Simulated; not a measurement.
Theory: DFT PBE, scalar-relativistic, plane waves, PAW. Settings: cutoff 420 eV, Γ-centred meshes spaced at most about 0.3 Å⁻¹, and about 0.25 Å⁻¹ or finer for metals (2π included), Gaussian smearing. No spin polarisation.

These are static total energies at zero pressure.

Two relaxed structures of Si₃Sn:

A.

```cif
data_structure
_symmetry_space_group_name_H-M 'P-4m2'
_symmetry_Int_Tables_number 115
_cell_length_a 4.0603
_cell_length_b 4.0603
_cell_length_c 5.7971
_cell_angle_alpha 90.000
_cell_angle_beta 90.000
_cell_angle_gamma 90.000
_cell_volume 95.57
loop_
_atom_site_label
_atom_site_type_symbol
_atom_site_symmetry_multiplicity
_atom_site_Wyckoff_symbol
_atom_site_fract_x
_atom_site_fract_y
_atom_site_fract_z
_atom_site_occupancy
Si1 Si 2 g 0.50000 0.00000 0.22469 1
Si2 Si 1 b 0.50000 0.50000 0.00000 1
Sn1 Sn 1 d 0.00000 0.00000 0.50000 1
```

B.

```cif
data_structure
_symmetry_space_group_name_H-M 'Cccm'
_symmetry_Int_Tables_number 66
_cell_length_a 5.5519
_cell_length_b 7.6068
_cell_length_c 7.5346
_cell_angle_alpha 90.000
_cell_angle_beta 90.000
_cell_angle_gamma 90.000
_cell_volume 318.20
loop_
_atom_site_label
_atom_site_type_symbol
_atom_site_symmetry_multiplicity
_atom_site_Wyckoff_symbol
_atom_site_fract_x
_atom_site_fract_y
_atom_site_fract_z
_atom_site_occupancy
Si1 Si 4 e 0.25000 0.25000 0.00000 1
Si2 Si 8 g 0.27891 0.00000 0.25000 1
Sn1 Sn 4 f 0.25000 0.75000 0.00000 1
```

Question: Which form is favoured at zero pressure, and by what margin per atom?

Answer: A is lower, by 0.33 eV/atom. A has Si and Sn ordered on diamond sites, space group P-4m2 (No. 115), 23.9 Å³/atom and a gap of 0.22 eV on its mesh; B has space group Cccm (No. 66), 19.9 Å³/atom and no gap. Counting Si atoms around Sn (those within 1.25 times the shortest such distance or 1.15 times the sum of covalent radii, 1.27 where that leaves under three), A has Sn 4 and B has Sn 6. The lower one is the more open, so pressure narrows the difference. Even the lower one lies +0.13 eV/atom against the reference forms of the elements (uncorrected), so neither is stable at this level. Origin: A, invented; B, invented, then shaken at random and relaxed again. Shaken at random and relaxed again, A came back.

Kohn–Sham gaps at this level usually fall short of measured ones. Cells without such a test can be saddle points.
